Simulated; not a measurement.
# LaCuSeO (P4/nmm): a vacancy on O, part 3 of 3

What happens around a vacancy on O in LaCuSeO (P4/nmm)? The defect sits in a supercell of 32 host atoms, whose cell is held.

DFT PBEsol, scalar-relativistic, plane waves, PAW.

### 5 Charge 0, atoms relaxed

start.run holds the state that an earlier run reached from these same starting moments.

The input, input.yaml:

```yaml
crystal:
  lattice:
    - [0.0, 8.0344993271, 0.0]
    - [8.0344993271, 0.0, 0.0]
    - [0.0, 0.0, -8.6334073467]
  atoms:
    - { symbol: La, position: [0.5, 0.25, 0.8572599903], spin: 0.5 }
    - { symbol: La, position: [0.0, 0.25, 0.8572599903] }
    - { symbol: La, position: [0.5, 0.75, 0.8572599903], spin: 0.5 }
    - { symbol: La, position: [0.0, 0.75, 0.8572599903] }
    - { symbol: La, position: [0.25, 0.5, 0.1427400097], spin: 0.5 }
    - { symbol: La, position: [0.75, 0.5, 0.1427400097], spin: 0.5 }
    - { symbol: La, position: [0.25, 0.0, 0.1427400097] }
    - { symbol: La, position: [0.75, 0.0, 0.1427400097] }
    - { symbol: Cu, position: [0.0, 0.0, 0.5] }
    - { symbol: Cu, position: [0.5, 0.0, 0.5] }
    - { symbol: Cu, position: [0.0, 0.5, 0.5] }
    - { symbol: Cu, position: [0.5, 0.5, 0.5] }
    - { symbol: Cu, position: [0.25, 0.25, 0.5] }
    - { symbol: Cu, position: [0.75, 0.25, 0.5] }
    - { symbol: Cu, position: [0.25, 0.75, 0.5] }
    - { symbol: Cu, position: [0.75, 0.75, 0.5] }
    - { symbol: O, position: [0.0, 0.5, 1.0] }
    - { symbol: O, position: [0.5, 0.0, 1.0] }
    - { symbol: O, position: [0.0, 0.0, 1.0] }
    - { symbol: O, position: [0.25, 0.25, 0.0] }
    - { symbol: O, position: [0.75, 0.25, 0.0] }
    - { symbol: O, position: [0.25, 0.75, 0.0] }
    - { symbol: O, position: [0.75, 0.75, 0.0] }
    - { symbol: Se, position: [0.0, 0.25, 0.3313540743] }
    - { symbol: Se, position: [0.5, 0.25, 0.3313540743] }
    - { symbol: Se, position: [0.0, 0.75, 0.3313540743] }
    - { symbol: Se, position: [0.5, 0.75, 0.3313540743] }
    - { symbol: Se, position: [0.25, 0.0, 0.6686459257] }
    - { symbol: Se, position: [0.75, 0.0, 0.6686459257] }
    - { symbol: Se, position: [0.25, 0.5, 0.6686459257] }
    - { symbol: Se, position: [0.75, 0.5, 0.6686459257] }
  host:
    lattice:
      - [4.0172496635, 0.0, 0.0]
      - [0.0, 4.0172496635, 0.0]
      - [0.0, 0.0, 8.6334073467]
    atoms:
      - { symbol: La, position: [0.5, 0.0, 0.1427400097] }
      - { symbol: La, position: [0.0, 0.5, 0.8572599903] }
      - { symbol: Cu, position: [0.0, 0.0, 0.5] }
      - { symbol: Cu, position: [0.5, 0.5, 0.5] }
      - { symbol: O, position: [0.0, 0.0, 0.0] }
      - { symbol: O, position: [0.5, 0.5, 0.0] }
      - { symbol: Se, position: [0.5, 0.0, 0.6686459257] }
      - { symbol: Se, position: [0.0, 0.5, 0.3313540743] }
basis:
  ecutwfc: 420
  xc_grid: 2
kpoints:
  mp_grid: { grid: [2, 2, 2], shift: [0.5, 0.5, 0.5] }
hamiltonian:
  xc: pbesol
scf:
  occupations: { method: gaussian, width: 0.02 }
  lower_state_search: "off"
output:
  forces: true
  stress: false
  eigenvalues: true
  populations: true
  charged_corrections: { defect_position: [0.5, 0.5, 1.0] }
  write_density: true
  write_potential: true
  elf: true
  volumetric_format: npy
magnetization:
  spin_polarized: true
relax:
  adjacent_minimum: "off"
  f_tol: 0.03
  max_steps: 40
checkpoint:
  read: start.run
  write: ck
  compress: false
  write_wavefunctions: false
  write_every: 100000
```

On the command line:

```sh
$ dft run input.yaml --threads 8 --pin off --max-ram 14336MiB --backend cpu --events-out ev --progress --plain --runs-dir out
```

What it wrote (excerpt; [...] marks lines left out):

```text
Warning: RAYON_NUM_THREADS=8 ignored (pool sized by the plan → 8); use --threads N
La: projections on atomic orbitals take those of the free atom [Kr 4d10] 4f0 5s2 5p6 5d1 6s2, of charge +0.00 (hamiltonian.pseudopotentials.projection_atoms); the dataset's partial waves leave at most 1.9e-5 of an orbital's norm unspanned inside its sphere
[...]
Pseudopotentials: kind: paw
Pseudopotential: La, paw, valence charge 11, recommended cutoff 420 eV (normal), La.paw
Pseudopotential: Cu, paw, valence charge 19, recommended cutoff 420 eV (normal), Cu.paw
[...]
WARN: the starting moments were not kept: the SCF closed with an absolute magnetisation of 1.7e-7 μB, where they sum to 2 μB in size (4 sites). That is at most 0.1 of that sum. Measured as dr2_m measures the in/out step, that magnetisation stands 3.9e-16 eV from none, at or under the [...]
relax step   1: F+E_penalty+E_count = -149361.19911396 eV  Δ(F+E_penalty+E_count) = +0.000e0 eV  max|allowed force component| = 6.771e-1 eV/Å  Δτ_max = 0.0000 Å  (12 SCF iters, accepted)
[...]
spin=Collinear: Resta preconditioning applied to the charge; magnetization (m = ρ↑ − ρ↓) channel mixes plain (no charge-response kernel on spin).
[...]
SCF iter   4: F=—  HF=-149361.084480 eV  |F-HF|=—  |Δ(HF+E_count)|=   1.77e-2  Δρ=1.05e-3 (↑1.05e-3 ↓1.01e-3)  dr2=1.98e-2  dr2_m=6.01e-5  M=0.000 μB ∫|m|=0.018 μB  β_m=0.51  ethr=2.49e-5  ⟨swp⟩=3.0  Hψ=827  notcnv=0  defer=74
```

### 6 The log goes on: V_O, charge +0, atoms relaxed at the host's cell

The log, continued (excerpt; [...] marks lines left out):

```text
SCF iter   5: F=—  HF=-149361.082924 eV  |F-HF|=—  |Δ(HF+E_count)|=   1.56e-3  Δρ=7.70e-4 (↑7.70e-4 ↓7.52e-4)  dr2=9.99e-3  dr2_m=2.22e-5  M=0.000 μB ∫|m|=0.012 μB  β_m=0.45  ethr=4.84e-6  ⟨swp⟩=2.0  Hψ=863  notcnv=0  defer=76
[...]
--- Forces (eV/Å), atoms counted from 1 ---
  atom   1  La     0.00226942    -0.00000000    -0.02201128
  atom   2  La     0.00080317    -0.00000000     0.01576645
  atom   3  La    -0.00226942    -0.00000000    -0.02201128
  atom   4  La    -0.00080317     0.00000000     0.01576645
  atom   5  La     0.00000000     0.00226942     0.02201128
  atom   6  La     0.00000000    -0.00226942     0.02201128
  atom   7  La     0.00000000     0.00080317    -0.01576645
  atom   8  La     0.00000000    -0.00080317    -0.01576645
[...]
```

### 7 The output, continued: V_O, charge +0, atoms relaxed at the host's cell

The log, continued:

```text
  atom  25  Se    -0.00502001     0.00000000    -0.00007090
  atom  26  Se     0.00606099    -0.00000000     0.00465307
  atom  27  Se     0.00502001     0.00000000    -0.00007090
  atom  28  Se    -0.00000000    -0.00606099    -0.00465307
  atom  29  Se    -0.00000000     0.00606099    -0.00465307
  atom  30  Se    -0.00000000    -0.00502001     0.00007090
  atom  31  Se    -0.00000000     0.00502001     0.00007090
  max |Σ_I F_I| component: 1.56e-17 eV/Å
--- Band table (eV) ---
  k-point 0 ↑: bands = ["-99.4001", "-99.3866", "-99.3866", "-99.3866", "-99.3866", "-99.3598", "-99.3598", "-99.3355", "-56.9610", "-56.9490", "-56.9490", "-56.9475", "-56.9475", "-56.9475", "-56.9475", "-56.9350", "-56.9341", "-56.9339", "-56.9338", "-56.9335", "-56.9327", "-56.9310", "-56.9306", "-56.9186", "-56.9186", "-56.9079", "-56.9066", "-56.9056", "-56.9045", "-56.8911", "-56.8829", "-56.8829", "-35.4655", "-35.4655", "-35.4655", "-35.4655", "-35.4654", "-35.4654", "-35.4654", "-35.4654", "-35.4616", "-35.4616", "-35.4615", "-35.4615", "-35.4606", "-35.4606", "-35.4606", "-35.4606", "-35.4603", "-35.4603", "-35.4603", "-35.4602", "-35.4480", "-35.4480", "-35.4480", "-35.4479", "-35.4479", "-35.4479", "-35.4478", "-35.4478", "-35.4465", "-35.4464", "-35.4463", "-35.4463", "-35.4461", "-35.4461", "-35.4461", "-35.4460", "-35.4419", "-35.4419", "-35.4418", "-35.4418", "-19.4284", "-19.3441", "-19.3220", "-19.2646", "-19.2612", "-19.2494", "-19.2394", "-19.2317", "-7.0645", "-6.9438", "-6.8739", "-6.8090", "-6.6021", "-6.5507", "-5.9540", "-3.5613", "-3.5052", "-3.4799", "-3.3813", "-3.2972", "-3.2615", "-3.2531", "-3.2057", "-3.1825", "-3.0903", "-3.0773", "-3.0241", "-2.9870", "-2.9678", "-2.9586", "-2.9297", "-2.8242", "-2.6406", "-2.1274", "-1.9315", "-1.6207", "-1.5208", "-1.4069", "-1.3907", "-1.0818", "-0.8600", "-0.8113", "-0.7920", "-0.6676", "-0.6443", "-0.6130", "-0.5831", "6.4999", "6.6994", "6.7511", "6.7871", "6.7886", "6.9454", "6.9734", "7.5826", "7.6496", "7.8418", "7.8691", "7.8917", "7.9524", "8.0332", "8.0652", "8.1796", "8.1892", "8.2354", "8.2396", "8.2631", "8.2731", "8.3020", "8.3303", "8.3405", "8.3788", "8.4707", "8.6153", "8.6416", "8.6646", "8.7100", "8.7458", "8.7735", "8.8666", "8.9419", "8.9691", "9.0323", "9.0747", "9.1462", "9.2314", "9.2534", "9.3123", "9.3542", "9.4641", "9.5814", "9.6305", "9.6406", "9.6718", "9.7028", "9.7267", "9.7418", "9.8135", "9.8444", "9.8627", "9.8683", "10.0234", "10.0269", "10.0485", "10.0503", "10.0748", "10.1464", "10.1532", "10.1676", "10.1751", "10.2110", "10.2175", "10.2684", "10.3587", "10.4072", "10.4333", "10.6190", "10.7224", "11.0113", "11.0357", "11.0977", "11.1127", "11.2164", "11.2310", "11.2356", "11.5004", "11.5183", "11.5327", "11.6715", "11.7071", "11.8060", "12.0176", "13.5405", "14.3135", "14.4776", "14.5038", "14.5368", "14.5839", "14.6572", "14.7114", "14.7604", "14.7907", "14.8138", "14.9072", "14.9621", "15.0890", "15.1201", "15.1947", "15.2299", "15.2503", "15.2682", "15.2978", "15.3160", "15.3321", "15.3853", "15.3902", "15.4050", "15.4153", "15.4355", "15.4392", "15.4501", "15.4667", "15.4778", "15.4952", "15.5113", "15.5185", "15.5293", "15.5310", "15.5480", "15.5647", "15.5945", "15.5963", "15.6118", "15.6214", "15.6370", "15.6401"]
  k-point 0 ↓: bands = ["-99.4001", "-99.3866", "-99.3866", "-99.3866", "-99.3866", "-99.3598", "-99.3598", "-99.3355", "-56.9610", "-56.9490", "-56.9490", "-56.9475", "-56.9475", "-56.9475", "-56.9475", "-56.9350", "-56.9341", "-56.9339", "-56.9338", "-56.9335", "-56.9327", "-56.9310", "-56.9306", "-56.9186", "-56.9186", "-56.9079", "-56.9066", "-56.9056", "-56.9045", "-56.8911", "-56.8829", "-56.8829", "-35.4655", "-35.4655", "-35.4655", "-35.4655", "-35.4654", "-35.4654", "-35.4654", "-35.4654", "-35.4616", "-35.4616", "-35.4615", "-35.4615", "-35.4606", "-35.4606", "-35.4606", "-35.4606", "-35.4603", "-35.4603", "-35.4603", "-35.4602", "-35.4480", "-35.4480", "-35.4480", "-35.4479", "-35.4479", "-35.4479", "-35.4478", "-35.4478", "-35.4465", "-35.4464", "-35.4463", "-35.4463", "-35.4461", "-35.4461", "-35.4461", "-35.4460", "-35.4419", "-35.4419", "-35.4418", "-35.4418", "-19.4284", "-19.3441", "-19.3220", "-19.2646", "-19.2612", "-19.2494", "-19.2394", "-19.2317", "-7.0645", "-6.9438", "-6.8739", "-6.8090", "-6.6021", "-6.5507", "-5.9540", "-3.5613", "-3.5052", "-3.4799", "-3.3813", "-3.2972", "-3.2615", "-3.2531", "-3.2057", "-3.1825", "-3.0903", "-3.0773", "-3.0241", "-2.9870", "-2.9678", "-2.9586", "-2.9297", "-2.8242", "-2.6406", "-2.1274", "-1.9315", "-1.6207", "-1.5208", "-1.4069", "-1.3907", "-1.0818", "-0.8600", "-0.8113", "-0.7920", "-0.6676", "-0.6443", "-0.6130", "-0.5831", "6.4999", "6.6994", "6.7511", "6.7871", "6.7886", "6.9454", "6.9734", "7.5826", "7.6496", "7.8418", "7.8691", "7.8917", "7.9524", "8.0332", "8.0652", "8.1796", "8.1892", "8.2354", "8.2396", "8.2631", "8.2731", "8.3020", "8.3303", "8.3405", "8.3788", "8.4707", "8.6153", "8.6416", "8.6646", "8.7100", "8.7458", "8.7735", "8.8666", "8.9419", "8.9691", "9.0323", "9.0747", "9.1462", "9.2314", "9.2534", "9.3123", "9.3542", "9.4641", "9.5814", "9.6305", "9.6406", "9.6718", "9.7028", "9.7267", "9.7418", "9.8135", "9.8444", "9.8627", "9.8683", "10.0234", "10.0269", "10.0485", "10.0503", "10.0748", "10.1464", "10.1532", "10.1676", "10.1751", "10.2110", "10.2175", "10.2684", "10.3587", "10.4072", "10.4333", "10.6190", "10.7224", "11.0113", "11.0357", "11.0977", "11.1127", "11.2164", "11.2310", "11.2356", "11.5004", "11.5183", "11.5327", "11.6715", "11.7071", "11.8060", "12.0176", "13.5405", "14.3135", "14.4776", "14.5038", "14.5368", "14.5839", "14.6572", "14.7114", "14.7604", "14.7907", "14.8138", "14.9072", "14.9621", "15.0890", "15.1201", "15.1947", "15.2299", "15.2503", "15.2682", "15.2978", "15.3160", "15.3321", "15.3853", "15.3902", "15.4050", "15.4153", "15.4355", "15.4392", "15.4501", "15.4667", "15.4778", "15.4952", "15.5113", "15.5185", "15.5293", "15.5310", "15.5480", "15.5647", "15.5945", "15.5963", "15.6118", "15.6214", "15.6370", "15.6401"]
--- Relaxed structure (5 steps of the walk, 4 accepted, 0 SCFs on fresh bases) ---
  F+E_penalty+E_count = -149361.36551917 eV   max|allowed force component| = 2.381e-2 eV/Å
  atoms:
    - { symbol: La, position: [0.5000000000000001, 0.24228346826369632, 0.8515007426680805] }
    - { symbol: La, position: [-2.437686137571115e-20, 0.2501972396937687, 0.8570241389826417] }
    - { symbol: La, position: [0.5000000000000001, 0.7577165317363038, 0.8515007426680805] }
    - { symbol: La, position: [-2.437686137571115e-20, 0.7498027603062314, 0.8570241389826417] }
    - { symbol: La, position: [0.24228346826369632, 0.5000000000000001, 0.14849925733191974] }
    - { symbol: La, position: [0.7577165317363038, 0.5000000000000001, 0.14849925733191974] }
    - { symbol: La, position: [0.2501972396937687, -4.3530109599482823e-20, 0.1429758610173586] }
    - { symbol: La, position: [0.7498027603062314, -4.353010959948285e-20, 0.1429758610173586] }
    - { symbol: Cu, position: [-2.437686137571107e-20, -4.353010959948608e-20, 0.5000000000000001] }
    - { symbol: Cu, position: [0.5000000000000001, -4.353010959948536e-20, 0.4949096088351033] }
    - { symbol: Cu, position: [-2.4376861375711283e-20, 0.5000000000000001, 0.505090391164897] }
    - { symbol: Cu, position: [0.5000000000000001, 0.5000000000000001, 0.5000000000000001] }
    - { symbol: Cu, position: [0.25284264239535004, 0.25284264239535004, 0.5000000000000001] }
    - { symbol: Cu, position: [0.7471573576046501, 0.25284264239535004, 0.5000000000000001] }
    - { symbol: Cu, position: [0.25284264239535004, 0.7471573576046501, 0.5000000000000001] }
    - { symbol: Cu, position: [0.7471573576046501, 0.7471573576046501, 0.5000000000000001] }
    - { symbol: O, position: [-2.437686137571121e-20, 0.5000000000000001, 0.9976193161682086] }
    - { symbol: O, position: [0.5000000000000001, -4.353010959948287e-20, 1.002380683831792] }
    - { symbol: O, position: [-2.437686137571126e-20, -4.353010959948306e-20, 1.0000000000000002] }
    - { symbol: O, position: [0.2532893667100238, 0.2532893667100238, 2.91674755995287e-20] }
    - { symbol: O, position: [0.7467106332899764, 0.2532893667100238, 2.916747559952905e-20] }
    - { symbol: O, position: [0.2532893667100238, 0.7467106332899764, 2.91674755995287e-20] }
    - { symbol: O, position: [0.7467106332899764, 0.7467106332899764, 2.916747559952905e-20] }
    - { symbol: Se, position: [-2.437686137571126e-20, 0.2507907533732898, 0.3341415670404379] }
    - { symbol: Se, position: [0.5000000000000001, 0.25328219072997066, 0.32779673774987067] }
    - { symbol: Se, position: [-2.437686137571126e-20, 0.7492092466267104, 0.3341415670404379] }
    - { symbol: Se, position: [0.5000000000000001, 0.7467178092700294, 0.32779673774987067] }
    - { symbol: Se, position: [0.2507907533732898, -4.3530109599485887e-20, 0.6658584329595624] }
    - { symbol: Se, position: [0.7492092466267104, -4.3530109599485887e-20, 0.6658584329595624] }
    - { symbol: Se, position: [0.25328219072997066, 0.5000000000000001, 0.6722032622501296] }
    - { symbol: Se, position: [0.7467178092700294, 0.5000000000000001, 0.6722032622501296] }
--- Löwdin populations: 31 sites ---
  site symbol       q [e]    m [muB]
     0     La     10.5203     0.0000
     1     La     10.3641    -0.0000
     2     La     10.5203     0.0000
     3     La     10.3641    -0.0000
     4     La     10.5203     0.0000
     5     La     10.5203     0.0000
     6     La     10.3641    -0.0000
     7     La     10.3641    -0.0000
     8     Cu     18.4529    -0.0000
     9     Cu     18.4483    -0.0000
    10     Cu     18.4483    -0.0000
    11     Cu     18.4406     0.0000
    12     Cu     18.4383     0.0000
    13     Cu     18.4383     0.0000
    14     Cu     18.4383     0.0000
    15     Cu     18.4383     0.0000
    16      O      6.4416    -0.0000
    17      O      6.4416    -0.0000
    18      O      6.4620    -0.0000
    19      O      6.4650    -0.0000
    20      O      6.4650    -0.0000
    21      O      6.4650    -0.0000
    22      O      6.4650    -0.0000
    23     Se     16.5101     0.0000
    24     Se     16.5029     0.0000
    25     Se     16.5101     0.0000
    26     Se     16.5029     0.0000
    27     Se     16.5101     0.0000
    28     Se     16.5101     0.0000
    29     Se     16.5029     0.0000
    30     Se     16.5029     0.0000
  spilling = 0.004053 (of n_electrons = 410.000000)
```

It took 61 s on 8 threads of Arm Neoverse V2, shared host; peak memory 1.8 GiB.

Step by step:

```csv
step,energy from step 1 (eV/cell),largest force component (eV/Å)
1,0.0000,0.6771
2x,0.1184,0.9297
3,-0.1607,0.1121
4,-0.1647,0.0417
5,-0.1664,0.0238
```

Step 1 is the start. 1 step was tried and not accepted (2; marked x where the table lists them).

The largest move, 0.08 Å, is shared by several atoms, La6 among them.

It ends with free energy -149361.366 eV, gap on the mesh 0.77 eV, cell moment 0.00 μB.

Density in a lattice plane of the grid's cell (edges 8.03 and 8.63 Å, at 0.242 of the third edge), which holds La and Cu and O and Se.

Ten even steps from '0' (0.04 e/Å³) to '9' (49.70 e/Å³):
```
0000000000000000000000
0000000000000000000000
0000000000000000000000
0000000000000000000000
0000000000000000000000
0000000000000000000000
0000000000000000000000
0000000000000000000000
0000012000000000210000
0000189100000001981000
0000012000000000210000
0000000000000000000000
6200000000252000000002
3100000000141000000001
0000000000000000000000
0000000000000000000000
0000000000000000000000
0000000000000000000000
0000000000000000000000
0000011000000000110000
```
Columns run along the first of these edges and rows up along the second, over one cell in 22 and 20 even steps from the bottom left corner. Atoms in the plane (fractional): La at (0.50, 0.85), La at (1.00, 0.86), Cu at (0.25, 0.50), Cu at (0.75, 0.50), O at (0.25, 0.00), O at (0.75, 0.00), Se at (1.00, 0.33), Se at (0.50, 0.33).

ELF in the same plane.

Ten even steps from '0' (0.01) to '9' (0.87):
```
9953898934999439898359
4794377439757934773497
0396111169303961111693
6895000069757960000598
9961000027999720000169
3200111101343101111002
0001111110000011111100
0011111121000121111110
1111244211111112442111
4321399312333213993123
7751244214777412442157
6785111148878841111587
1487421378525873124784
3698411589636985114896
9997300379999973003799
9873000037898730000378
4310122101343101221013
0002677620000026776200
0016998971000179899610
4216954971131179459612
```
Columns run along the first of these edges and rows up along the second, over one cell in 22 and 20 even steps from the bottom left corner. Atoms in the plane (fractional): La at (0.50, 0.85), La at (1.00, 0.86), Cu at (0.25, 0.50), Cu at (0.75, 0.50), O at (0.25, 0.00), O at (0.75, 0.00), Se at (1.00, 0.33), Se at (0.50, 0.33).

Both are smooth fields of the valence electrons: close to the nuclei they are not physical.

The highest ELF values outside the cores: 0.94 between the atoms, 2.4 Å from La; 0.83 beside Se, off the lines to its neighbours, 0.9 Å from Se; 0.83 in the shell around O, 0.6 Å from O.

### 8 The neighbours

| state | neighbours of the first change | largest move from the ideal sites (Å) | cell moment (μB) | gap on the mesh (eV) |
| --- | --- | --- | --- | --- |
| ideal sites | 4 La at 2.36 Å |  | 0.00 |  |
| charge 0 | 4 La at 2.44 Å | 0.08 | 0.00 | 0.77 |

### 9 Results

What follows sums up all 3 parts.

| quantity | value |
| --- | --- |
| formation energy, neutral | 6.25 eV |
| largest move, neutral | 0.08 Å |

In words: With atoms taken from and given to the elements' standard states, the neutral defect costs 6.25 eV; that is one limit of the chemical potentials, and it holds no correction for gases. In the neutral cell the 4 nearest neighbours move out by 0.08 Å on average. A cell of 32 atoms is small: the defect feels its images, and no test of size was made. The electronic state reached may lie above the lowest one, which would shift these energies. Starting moments were lost in some runs. Spin–orbit coupling is left out.
